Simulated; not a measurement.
Runs of the program on TiTe. It takes space group F-43m (No. 216, cubic). Conventional cell: a = 6.621 Å, b = 6.621 Å, c = 6.621 Å, α = 90.00°, β = 90.00°, γ = 90.00°. Ti (site symmetry -43m) has 4 Te at 2.87 Å as nearest neighbours. Te (site symmetry -43m) has 4 Ti at 2.87 Å as nearest neighbours. The cell comes from a database or a generator and needn't be the stable form of this composition.

```csv
task,level,U,cell,hubbard projectors,double counting,gap on the mesh (eV),pressure (GPa),relaxed volume (Å³/atom)
projected density of states,r2SCAN,-,as given,-,-,none,(a),-
relaxation of cell and atoms,r2SCAN+D3(BJ)-ATM,-,relaxed,-,-,none,0.0,(c)
projected density of states,r2SCAN+U,Ti d U = 6 eV,as given,ortho-atomic (the default),fll (the default),none,-4.0,-
projected density of states,r2SCAN+U,Ti d U = 8 eV,as given,ortho-atomic (the default),fll (the default),none,-3.5,-
projected density of states,r2SCAN+U,Ti d U = 1 eV,as given,ortho-atomic (the default),fll (the default),none,-6.7,-
relaxation of cell and atoms,r2SCAN+D3(BJ),-,relaxed,-,-,none,0.0,29.65
relaxation of cell and atoms,r2SCAN+D4,-,relaxed,-,-,none,0.0,(b)
projected density of states,r2SCAN+U,Ti d U = 3 eV,as given,ortho-atomic (the default),fll (the default),none,-5.2,-
```

Alike in all rows: potentials or basis built-in PAW; no spin polarisation; k mesh 7 × 7 × 7; cutoff (eV) 500; smearing fermi-dirac 0.05 eV.

Question: Estimate the missing entries.

Answer: (a) -7.1; (b) 29.83; (c) 29.75.

Caveats: the PAW data sets come from PBE, with cores solved anew for the run's functional, which leaves a small shift of forces and pressure; the density of states is complete only up to the lowest level of the last band computed (some runs); U without spin polarisation on a metal has little footing (some runs); the U is typed as a test and isn't derived for this compound (some runs); the volume moved by over 15 % (some runs); the plane-wave basis is chosen anew once the cell has moved, so the energies of steps on either side of that aren't comparable (some runs); pairwise dispersion overbinds metals, which lowers pressure and volume (some runs).

A k mesh can miss the band edges, and the runs leave out spin-orbit coupling on Te.

A gap of «none» marks a metal or a gap under the smearing width.

Timing: 8 timed runs behind this (inputs of 2 atoms) took 9 to 23 s of wall time each (median 14 s), on 2 threads of Arm Neoverse V2. Among them: r2SCAN+D3(BJ) cell relaxation, 22 s; r2SCAN+D4 cell relaxation, 23 s. Launch command: `dft run input.yaml --threads 2 --pin off --max-ram 5632MiB --backend cpu --events-out ev --progress --plain --runs-dir out`. Each time covers all that its run computed. The hosts were shared, so the times are rough. The program was a development build.
